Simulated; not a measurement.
Ribbons are cut from the relaxed BAs monolayer (P-6m2, bond 1.95 Å, gap on the mesh 0.76 eV); N counts dimer lines (armchair) or zigzag chains, and the edge energy is per length, the mean of both edges over the sheet. Caps count from half an H2 molecule.

Level of theory: DFT PBE, scalar-relativistic, plane waves, PAW.

Settings: cutoff 420 eV, Γ-centred mesh 1×1×6 on the computed 22-atom cell, Gaussian smearing of 0.05 eV; no spin polarisation.

Start (armchair, N = 9 with H caps):

```
B As H
1.0
    25.20000    0.00000    0.00000
     0.00000    9.30000    0.00000
     0.00000    0.00000    5.86154
B As H
9 9 4
Direct
  0.76858 0.50000 0.33333
  0.63429 0.50000 0.33333
  0.70144 0.50000 0.83333
  0.50000 0.50000 0.33333
  0.56715 0.50000 0.83333
  0.36571 0.50000 0.33333
  0.43285 0.50000 0.83333
  0.23142 0.50000 0.33333
  0.29856 0.50000 0.83333
  0.70144 0.50000 0.16667
  0.76858 0.50000 0.66667
  0.56715 0.50000 0.16667
  0.63429 0.50000 0.66667
  0.43285 0.50000 0.16667
  0.50000 0.50000 0.66667
  0.29856 0.50000 0.16667
  0.36571 0.50000 0.66667
  0.23142 0.50000 0.66667
  0.80948 0.50000 0.23182
  0.19052 0.50000 0.23182
  0.82082 0.50000 0.79633
  0.17918 0.50000 0.79633
```

**Question.** Give the relaxed structure and its energy.

**Answer.** The free energy falls by 5 meV/atom.

```
edge energy (eV/Å)   : 0.065
period (Å)           : 5.874
gap on the mesh (eV) : 0.94
```

Relaxed structure:
```
B As H
1.0
    25.20000    0.00000    0.00000
     0.00000    9.30000    0.00000
     0.00000    0.00000    5.87440
B As H
9 9 4
Direct
  0.76895 0.50000 0.33240
  0.63442 0.50000 0.33491
  0.70103 0.50000 0.83616
  0.50000 0.50000 0.33526
  0.56700 0.50000 0.83590
  0.36558 0.50000 0.33491
  0.43300 0.50000 0.83590
  0.23105 0.50000 0.33240
  0.29897 0.50000 0.83616
  0.70161 0.50000 0.17019
  0.76563 0.50000 0.65730
  0.56706 0.50000 0.16857
  0.63416 0.50000 0.66817
  0.43294 0.50000 0.16857
  0.50000 0.50000 0.66896
  0.29839 0.50000 0.17019
  0.36584 0.50000 0.66817
  0.23437 0.50000 0.65730
  0.81048 0.50000 0.23498
  0.18952 0.50000 0.23498
  0.81693 0.50000 0.78746
  0.18307 0.50000 0.78746
```

It took 48 s on 4 threads of AMD EPYC 9R45 96-Core Processor (Zen 5) (shared host), peak memory 2.5 GiB.